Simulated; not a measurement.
Method: DFT PBE, scalar-relativistic, plane waves, PAW. Settings: cutoff 420 eV, Γ-centred meshes spaced at most about 0.3 Å⁻¹ (2π included), Gaussian smearing. No spin polarisation.

Each guess is relaxed in cell and atoms at zero pressure, on a coarse mesh first where it starts far from rest and then on a converged one. The steps can't lower the symmetry of the start, but it can rise. Energies are static (0 K, no zero-point motion).

Two unrelaxed guesses for PdPt3Se8:

A.

```xyz
12
Lattice="7.5278 0.0000 0.0000 -3.7639 6.5192 0.0000 0.0000 0.0000 5.8930" Properties=species:S:1:pos:R:3 pbc="T T T"
Pd    0.0000    0.0000    0.0000
Pt   -1.8819    3.2596    0.0000
Pt    1.8819    3.2596    0.0000
Pt    3.7639    0.0000    0.0000
Se    0.0000    4.3462    4.5648
Se    1.8819    1.0866    4.5648
Se    3.7638    4.3462    4.5648
Se    5.6458    1.0866    4.5648
Se   -1.8819    5.4327    1.3282
Se    0.0000    2.1731    1.3282
Se    1.8820    5.4327    1.3282
Se    3.7639    2.1731    1.3282
```

B.

```xyz
12
Lattice="3.5170 0.0000 0.0000 0.0000 6.8236 0.0000 -0.0290 0.0000 12.0507" Properties=species:S:1:pos:R:3 pbc="T T T"
Pd    1.7585    0.0000    0.0000
Pt    1.7585    3.4118    0.0000
Pt    0.0000    5.1177    0.0000
Pt    0.0000    1.7059    0.0000
Se    1.3397    4.7447    0.4468
Se    1.3397    1.3329    0.4468
Se    3.0982    3.7849    0.4468
Se    3.0982    0.3730    0.4468
Se    2.1483    5.4908   11.6039
Se    2.1483    2.0790   11.6039
Se    0.3898    6.4506   11.6039
Se    0.3898    3.0388   11.6039
```

Task: Where do they end, and which end is lower?

Result: A ends lower, by 274 meV/atom. A: P-3m1 at 24.1 Å³/atom → P-3m1 at 25.5 Å³/atom; B: P-1 at 24.1 Å³/atom → P-1 at 42.3 Å³/atom. Counting Se atoms around Pd and Pt (those within 1.25 times the shortest such distance or 1.15 times the sum of covalent radii, 1.27 where that leaves under three; a plus sign parts nearer from farther groups), the end of A has Pd 6, Pt 6 and the end of B has Pd 2+2, Pt 4. The end of B holds Se–Se pairs (shortest 2.45 Å); in the end of A the shortest Se–Se distance is 3.39 Å. End of A. Conventional cell: a = 7.501 Å, c = 6.282 Å. Pd has 6 Se at 2.53 Å; Pt has 6 Se at 2.53 Å; Se on a site of symmetry 3m is surrounded by 3 Pt at 2.53 Å; 1 more site not described. End of B. Conventional cell: a = 5.168 Å, b = 8.847 Å, c = 11.426 Å, α = 87.9°, β = 89.4°, γ = 76.3°. Pd has 2 Se at 2.44 Å, 2 Pt at 2.77 Å and 2 Se at 3.14 Å; Pt on a site of symmetry -1 has 4 Se at 2.49–2.53 Å; around Se on its first site lie 1 Se at 2.45 Å and 2 Pt at 2.47–2.53 Å; 4 more sites not described.

Cells without such a test can be saddle points. Shaken at random and relaxed again, the end of A came back. Neither end is the lowest form computed: that has Pd and Pt ordered on cadmium iodide sites, space group P-3m1 (No. 164) and lies 0 meV/atom below the better end. No dispersion correction is applied, so the spacing and binding between layers, chains or molecules are poorly described (P-3m1, P-1), and this can change margins and order among such cells. Spin–orbit coupling, which can matter for Pt, is left out. Some structure types and database cells were kept out of the candidates from the start, so a known form may be missing.
